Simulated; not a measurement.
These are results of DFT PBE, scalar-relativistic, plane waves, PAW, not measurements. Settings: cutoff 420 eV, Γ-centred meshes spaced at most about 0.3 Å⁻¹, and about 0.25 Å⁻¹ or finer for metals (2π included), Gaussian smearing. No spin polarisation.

Each guess is relaxed in cell and atoms at zero pressure, on a coarse mesh first where it starts far from rest and then on a converged one. The steps can't lower the symmetry of the start, but it can rise. Energies are static (0 K, no zero-point motion).

Two unrelaxed guesses for Sr₃Bi:

A.

```yaml
crystal:
  lattice:
    - [0.00000, 4.70160, 4.70160]
    - [4.70160, 0.00000, 4.70160]
    - [4.70160, 4.70160, 0.00000]
  atoms:
    - { symbol: Sr, position: [0.50000, 0.50000, 0.50000] }
    - { symbol: Sr, position: [0.25000, 0.25000, 0.25000] }
    - { symbol: Sr, position: [0.75000, 0.75000, 0.75000] }
    - { symbol: Bi, position: [0.00000, 0.00000, 0.00000] }
```

B.

```yaml
crystal:
  lattice:
    - [3.73812, 2.15821, 3.08619]
    - [-3.73812, 2.15821, 3.08619]
    - [0.00000, -4.31641, 3.08619]
  atoms:
    - { symbol: Sr, position: [0.50000, 0.27500, 0.72500] }
    - { symbol: Sr, position: [0.72500, 0.50000, 0.27500] }
    - { symbol: Sr, position: [0.27500, 0.72500, 0.50000] }
    - { symbol: Bi, position: [0.00000, 0.00000, 0.00000] }
```

Task: Where do they end, and which end is lower?

Result: B ends lower, by 45 meV/atom. A: Fm-3m at 52.0 Å³/atom → Fm-3m (BiF3 (D0_3) type) at 42.4 Å³/atom; B: R32 at 37.3 Å³/atom → R32 at 54.1 Å³/atom. Counting all near atoms (those within 1.25 times the shortest distance at each site; a plus sign parts nearer from farther groups), the end of A has Sr 8+6, Bi 8+6 and the end of B has Sr 2+2, Bi 6. End of A. Conventional cell: a = 8.790 Å. Sr on a site of symmetry -43m has 4 Bi at 3.81 Å, 4 Sr at 3.81 Å and 6 Sr at 4.39 Å; Sr on a site of symmetry m-3m has 8 Sr at 3.81 Å and 6 Bi at 4.39 Å; Bi has 8 Sr at 3.81 Å and 6 Sr at 4.39 Å. End of B. Conventional cell: a = 7.746 Å, c = 12.488 Å. Around Sr lie 2 Bi at 3.36 Å and 4 Sr at 4.17–4.29 Å; around Bi lie 6 Sr at 3.36 Å.

Ends held by symmetry can be saddle points. Neither end is the lowest form computed: that has the Cu3Au (L1_2) type, space group Pm-3m (No. 221) and lies 126 meV/atom below the better end. Spin–orbit coupling, which can matter for Bi, is left out. Some candidate types were left out of the draw beforehand, so a known form may be missing.
